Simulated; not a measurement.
Single point on Zr

This is Zr placed on the sites of the fluorite structure (one element), then sheared and rattled.

All-electron LAPW; functional PBE; scalar relativity, no spin–orbit coupling, cores by Dirac's equation, point nuclei. Occupations are Fermi–Dirac at 0.15 eV on a coarse k-mesh, 2×2×2 (shift 0.5, 0.5, 0.5 mesh steps); the results hold for that mesh. For a metal, stress, forces and moments on so few k-points can be far from the converged ones. On this fcc-type cell the shift lowers the mesh's symmetry. No spin polarisation.

```
Zr
1.0
    -3.45002    0.04584    3.53805
    -0.05534    3.47476    3.52855
    -3.38771    3.42194    0.10816
Zr
3
Direct
  0.75573 0.83378 0.49270
  0.94270 0.08114 0.76416
  0.43468 0.57881 0.25358
```

| atom | Fx (eV/Å) | Fy (eV/Å) | Fz (eV/Å) |
| --- | --- | --- | --- |
| Zr1 | 0.265 | 0.814 | -0.890 |
| Zr2 | 0.514 | -0.876 | 0.016 |
| Zr3 | -0.779 | 0.062 | 0.874 |

Stress xx yy zz yz xz xy in GPa, positive in compression: -0.46 -0.49 -1.23 -2.25 1.98 1.07.

```json
{
  "Pressure": "-0.72 GPa",
  "Largest force": "1.235 eV/Å"
}
```

**All-electron DFT: Zr**

This is elemental Zr built from the fcc lattice (four-atom cell) and then distorted, expanded.

Same method, mesh 2×2×2 with shift 0.5, 0.5, 0.5. Spin-restricted.

```xyz
4
Lattice="4.8977 0.1660 0.0750 0.1660 4.5952 -0.0357 0.0750 -0.0357 4.7692" Properties=species:S:1:pos:R:3 pbc="T T T"
Zr    2.9551    4.4899    0.6495
Zr    3.1954    6.7347    3.1317
Zr    5.3336    4.4651    3.1900
Zr    5.5931    6.6592    0.8076
```

Forces in eV/Å:
```
Zr1   0.344 -0.431  0.320
Zr2  -0.233 -0.020 -0.183
Zr3   0.395 -0.280 -0.063
Zr4  -0.507  0.730 -0.075
```

Stress tensor (GPa, compression positive):
```
 -8.81  -3.36  -1.48
 -3.36  -9.13   0.76
 -1.48   0.76 -11.18
```

```
Pressure      : -9.71 GPa
Largest force : 0.892 eV/Å
```
